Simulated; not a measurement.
Level of theory: DFT PBE, scalar-relativistic, plane waves, PAW. Settings: cutoff 420 eV, Γ-centred meshes spaced at most about 0.3 Å⁻¹, and about 0.25 Å⁻¹ or finer for metals (2π included), Gaussian smearing. Spin is collinear.

Each guess is relaxed in cell and atoms at zero pressure, on a coarse mesh first where it starts far from rest and then on a converged one. The steps can't lower the symmetry of the start, but it can rise. Energies are static (0 K, no zero-point motion).

Two unrelaxed guesses for NaEuC4:

Guess 1. (collinear spin from parallel moments)

```
Na Eu C
1.0
     0.00000    3.79853    3.79853
     3.79853    0.00000    3.79853
     3.79853    3.79853    0.00000
Na Eu C
1 1 4
Direct
  0.50000 0.50000 0.50000
  0.00000 0.00000 0.00000
  0.31462 0.31462 0.31462
  0.31462 0.31462 0.05614
  0.31462 0.05614 0.31462
  0.05614 0.31462 0.31462
```

Guess 2. (collinear spin from parallel moments)

```
Na Eu C
1.0
    -2.91285    2.91285    2.90836
     2.91285   -2.91285    2.90836
     2.91285    2.91285   -2.90836
Na Eu C
1 1 4
Direct
  0.00000 0.00000 0.00000
  0.50000 0.50000 0.00000
  0.00000 0.61032 0.61032
  0.00000 0.38968 0.38968
  0.61032 0.00000 0.61032
  0.38968 0.00000 0.38968
```

Question: Do they relax into the same structure? If not, which is lower?

Answer: No. Guess 2 ends lower, by 28 meV/atom. Guess 1: F-43m at 18.3 Å³/atom → F-43m at 16.0 Å³/atom; Guess 2: I4/mmm at 16.5 Å³/atom → I4/mmm at 28.1 Å³/atom. Counting C atoms around Eu and Na (those within 1.25 times the shortest such distance or 1.15 times the sum of covalent radii), the end of guess 1 has Na 4, Eu 12 and the end of guess 2 has Na 4, Eu 8. The end of guess 1 holds C–C units of three or more atoms (shortest 1.54 Å); the end of guess 2 holds C–C pairs (shortest 1.26 Å). End of guess 1. Conventional cell: a = 7.275 Å. Na is surrounded by 4 C at 2.21 Å, 12 C at 3.58 Å and 6 Eu at 3.64 Å; Eu is surrounded by 12 C at 2.97 Å and 6 Na at 3.64 Å; C has 3 C at 1.54 Å, 1 Na at 2.21 Å and 3 Eu at 2.97 Å. End of guess 2. Conventional cell: a = 5.812 Å, c = 9.989 Å. Na is surrounded by 4 C at 2.28 Å; Eu has 8 C at 2.97 Å; around C lie 1 C at 1.26 Å, 1 Na at 2.28 Å and 2 Eu at 2.97 Å.

Ends held by symmetry can be saddle points. Neither end is the lowest form computed: that has space group P4/mmm (No. 123) and lies 0.44 eV/atom below the better end. Even the lowest of the cells shown lies +0.97 eV/atom against the elements. The k mesh leaves some 4 meV/atom of noise in the energy of each metallic cell. No dispersion correction is applied, so the spacing and binding between layers, chains or molecules are poorly described (I4/mmm), and this can change margins and order among such cells. The 4f shell of Eu is treated without a Hubbard U, which places its levels poorly. Another magnetic order may lie lower. Some candidate types were left out of the draw beforehand, so a known form may be missing.
